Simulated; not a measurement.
The cell is AlGa2P3, ordered on the zincblende lattice (I-4m2) with 6 atoms a cell; cell and atoms were relaxed with r2SCAN. Space group I-4m2 (No. 119), tetragonal; a = 3.862 Å, c = 16.376 Å in the conventional setting, 20.36 Å³ an atom. Around Al lie 4 P at 2.37 Å; around P lie 2 Al at 2.37 Å and 2 Ga at 2.37 Å; around Ga lie 4 P at 2.36–2.37 Å; around P lie 4 Ga at 2.36 Å.

4 runs of the program on this cell differ in the functional (and in the settings that go with it). Levels are in eV from each run's valence top; v1 is the last filled band, c1 the first empty one.

Run A, mean stress 0.0 GPa (compression positive):
```tsv
point	v2	v1	c1	c2
Γ	0.00	0.00	2.08	2.20
X	-2.58	-2.58	1.90	2.26
P	-2.83	-2.76	2.36	2.53
N	-1.04	-1.02	2.35	3.48
M	-0.82	-0.82	1.92	2.28
S	-1.04	-0.97	2.54	3.06
```

Run B, mean stress +0.2 GPa (compression positive):
```tsv
point	v2	v1	c1	c2
Γ	0.00	0.00	3.18	3.31
X	-2.74	-2.74	2.94	3.40
P	-3.01	-2.93	3.42	3.59
N	-1.09	-1.08	3.46	4.68
M	-0.87	-0.87	2.96	3.42
S	-1.10	-1.01	3.67	4.18
```

Run C, mean stress +0.4 GPa (compression positive):
```tsv
point	v2	v1	c1	c2
Γ	0.00	0.00	2.52	2.65
X	-2.70	-2.70	2.27	2.73
P	-2.96	-2.89	2.74	2.91
N	-1.08	-1.06	2.80	4.00
M	-0.85	-0.85	2.29	2.74
S	-1.08	-1.00	3.01	3.51
```

Run D, mean stress +2.1 GPa (compression positive):
```tsv
point	v2	v1	c1	c2
Γ	0.00	0.00	1.80	1.87
X	-2.47	-2.47	1.62	1.97
P	-2.73	-2.65	2.07	2.23
N	-0.99	-0.98	1.96	3.11
M	-0.80	-0.80	1.63	1.99
S	-0.99	-0.93	2.17	2.65
```

Question: Match the runs to PBE, r2SCAN, HSE06, PBE0.

Answer: A is r2SCAN, B is PBE0, C is HSE06, D is PBE. In order of the gap: PBE 1.62, r2SCAN 1.90, HSE06 2.27, PBE0 2.94 eV.

The cell comes from a prototype generator: it can be a known phase or a hypothetical one. Spin polarisation is off.

The stress of a hybrid is loosely converged in these runs.

Wall-clock times with 6 atoms in the input: PBE band structure, 14 s; r2SCAN single point, 21 s; PBE relaxation, 33 s; r2SCAN relaxation, 41 s; HSE06 single point, 5.1 min; PBE0 single point, 5.5 min. They ran on 4 threads of Arm Neoverse V2. Launch command: `dft run input.yaml --threads 4 --pin off --max-ram 6451MiB --backend cpu --events-out ev --progress --plain --runs-dir out`. The times give a sense of scale, and aren't a controlled comparison. The hosts were shared, and the program was a development build.
